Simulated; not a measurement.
**AcBr3 (ReO3 type): other levels of theory at one geometry**

The task here is to estimate one member of a computed series from the others.

Computed with an electronic-structure code (DFT at several levels, plane waves, PAW, unless a step's input says otherwise).

1 further run of the same task is left out (it didn't finish).

## The structure to begin with

The structure is cubic, space group Pm-3m (No. 221). The conventional cell has a = 6.071 Å, b = 6.071 Å, c = 6.071 Å, α = 90.00°, β = 90.00°, γ = 90.00°. Ac (site symmetry m-3m) has 6 Br at 3.04 Å as nearest neighbours. Br (site symmetry 4/mmm) has 2 Ac at 3.04 Å as nearest neighbours.

As a file:

```
CELL_PARAMETERS angstrom
6.07058 0.00000 0.00000
0.00000 6.07058 0.00000
0.00000 0.00000 6.07058
ATOMIC_POSITIONS crystal
Ac 0.00000 0.00000 0.00000
Br 0.50000 0.00000 0.00000
Br 0.00000 0.00000 0.50000
Br 0.00000 0.50000 0.00000
```

An earlier run at PBE left this cell at 55.928 Å³/atom and 0.00 GPa (6×6×6 mesh), mesh gap 4.14 eV.

Levels to run: PBE+SOC; r²SCAN; PBEsol; LDA. Hardware: 2 threads of an x86-64 CPU, shared host.

The first run:

The input, input.yaml:

```yaml
crystal:
  lattice:
    - [6.0705847658, 0.0, 0.0]
    - [0.0, 6.0705847658, 0.0]
    - [0.0, 0.0, 6.0705847658]
  atoms:
    - { symbol: Ac, position: [0.0, 0.0, 0.0] }
    - { symbol: Br, position: [0.5, 0.0, 0.0] }
    - { symbol: Br, position: [0.0, 0.0, 0.5] }
    - { symbol: Br, position: [0.0, 0.5, 0.0] }
basis:
  ecutwfc: 600
  ecutrho_ratio: 5
kpoints:
  mp_grid: { grid: [6, 6, 6] }
hamiltonian:
  xc: pbe
scf:
  occupations: { method: gaussian, width: 0.05 }
output:
  forces: true
  stress: true
  eigenvalues: true
  populations: true
  hubbard: { sites: [{ species: Ac, l: f }] }
  dos: { projected: true, de: 0.02 }
magnetization:
  noncollinear: true
  spin_orbit: true
```

Steps of the session up to this table: PBE+SOC; r²SCAN; PBEsol; LDA.

One of the session's tables, all rows but one given; the rest of the session is left out.

| level | gap on the mesh (eV) | pressure (GPa) |
| --- | --- | --- |
| PBE | 4.14 | 0.0 |
| LDA | 3.94 | -1.6 |
| PBEsol | ? | ? |
| PBE+SOC | 3.97 | 0.0 |
| r²SCAN | 4.69 | -0.1 |

Estimate the missing values for PBEsol.

The run gave: gap on the mesh (eV): 4.04; pressure (GPa): -0.9. In the column «gap on the mesh (eV)» it lies between PBE+SOC (3.97) and PBE (4.14).

The pressure runs from -1.6 GPa (LDA) to 0.0 GPa (PBE); a negative pressure means that level wants a smaller cell, a positive one a larger cell. The gap is widest with r²SCAN (4.69 eV) and narrowest with LDA (3.94 eV). Total energies of different levels have different zeros and can't be compared.

Wall-clock times with 4 atoms in the input: LDA single point, 18 s; PBEsol single point, 19 s; r2SCAN single point, 36 s; PBE single point, 96 s; PBE single point with spin-orbit coupling, 2 min. They ran on 2 threads (processor not recorded). This isn't a like-for-like benchmark. The program was a development build.
